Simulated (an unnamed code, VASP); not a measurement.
## ZrS in VASP and in the unnamed code

```xyz
2
Lattice="0.0000 2.5544 2.5544 2.5544 0.0000 2.5544 2.5544 2.5544 0.0000" Properties=species:S:1:pos:R:3 pbc="T T T"
Zr    2.5544    2.5544    2.5544
S     0.0000    0.0000    0.0000
```

Alike in both runs: task single point; functional PBEsol; dispersion D3(BJ); k mesh 8 × 8 × 8; occupations gaussian, width 0.05 eV; no spin polarisation.

|  | VASP | unnamed code |
| --- | --- | --- |
| version | VASP 6.6.1 | unnamed code |
| potentials or method | VASP PAW PBE potentials, release 64 (Zr_sv, S) | scalar-relativistic, plane waves, PAW |
| plane-wave cutoff (eV) | 520 | 420 |
| valence electrons in the cell | 18 | 18 |

|  | VASP | unnamed code | unnamed code less VASP |
| --- | --- | --- | --- |
| gap on the k mesh at the Fermi level (eV) | none | none | - |
| pressure (GPa) | 0.3 | 0.0 | -0.27 |
| dispersion energy (meV/atom) | -520.1 | -520.3 | -0.16 |

A gap of «none» marks a metal or a gap that the smearing closes.

Caveats: the PAW data sets were made with another functional, which shifts forces and pressure a little (VASP); pairwise dispersion overbinds metals, which lowers pressure and volume.

How long it took:

- unnamed code: 0.46 s of wall time on 4 threads of an Arm Neoverse V2, started by `dft run input.yaml --threads 4 --pin off --max-ram 8192MiB --backend cpu --events-out ev --progress --plain --runs-dir out`.

Each run was timed once on a shared host, so it is rough. A time includes anything else that the run computed. The unnamed code was a development build.
